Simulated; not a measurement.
# TiS: single point with PBE+U

Crystal: TiS.

```
Ti S
1.0
     0.00000    2.96096    2.96096
     2.96096    0.00000    2.96096
     2.96096    2.96096    0.00000
Ti S
1 1
Direct
  0.00000 0.00000 0.00000
  0.25000 0.25000 0.25000
```

The cell comes from a database or a generator and needn't be the stable form of this composition.

- Program: an electronic-structure code
- Task: single point
- Functional: PBE
- Potentials or basis: built-in PAW
- Cutoff: 420 eV (not typed: the program's choice for these potentials)
- k mesh: 6 × 6 × 6
- Occupations: gaussian, width 0.05 eV
- Spin: collinear spin, ferromagnetic start
- Starting moments: [1.0, 0.0] μB
- Hubbard terms: Ti d U = 6 eV
- Hubbard projectors: ortho-atomic (the default)
- Double counting: fll (the default)

```yaml
Pressure: 2.7 GPa
Band_gap_on_the_k_mesh: 2.51 eV, indirect (least direct gap 3.31 eV)
Net_moment: 2.00 μB per cell
Absolute_moment: 2.09 μB per cell
Site_moments: Ti +1.60; S -0.03 μB
```

Levels at points of the mesh, in eV from the valence-band top:
Spin up:
| k point | band 8 | band 9 | band 10 | band 11 | band 12 | band 13 |
| --- | --- | --- | --- | --- | --- | --- |
| (0.00, 0.00, 0.00) | -1.08 | -1.08 | -1.08 | 2.51 | 6.36 | 6.36 |
| (0.00, 0.00, -0.50) | -2.26 | -0.24 | -0.24 | 4.15 | 5.42 | 5.44 |
| (0.00, -0.50, -0.50) | -1.38 | -1.19 | -0.40 | 2.94 | 5.10 | 5.10 |
Spin down:
| k point | band 6 | band 7 | band 8 | band 9 | band 10 | band 11 |
| --- | --- | --- | --- | --- | --- | --- |
| (0.00, 0.00, 0.00) | -0.97 | -0.97 | -0.97 | 2.96 | 6.33 | 6.33 |
| (0.00, 0.00, -0.50) | -2.81 | -0.99 | -0.99 | 4.85 | 6.06 | 6.26 |
| (0.00, -0.50, -0.50) | -2.58 | -1.27 | -1.27 | 3.45 | 5.58 | 6.00 |

Eigenvalues of the final occupation matrices:
| site | spin | trace | eigenvalues |
| --- | --- | --- | --- |
| site 1 | 1 | 2.22 | 0.08 0.08 0.08 0.99 0.99 |
| site 1 | 2 | 0.23 | 0.02 0.02 0.06 0.06 0.06 |

Wall time 5.6 s on 2 threads of Intel(R) Xeon(R) Platinum 8223CL CPU @ 3.00GHz (Skylake/Cascade Lake) (shared host), peak memory 0.48 GiB.

Caveat: the magnetic or orbital state may not be the lowest. The state reached can hang on the start; a lower one may exist.
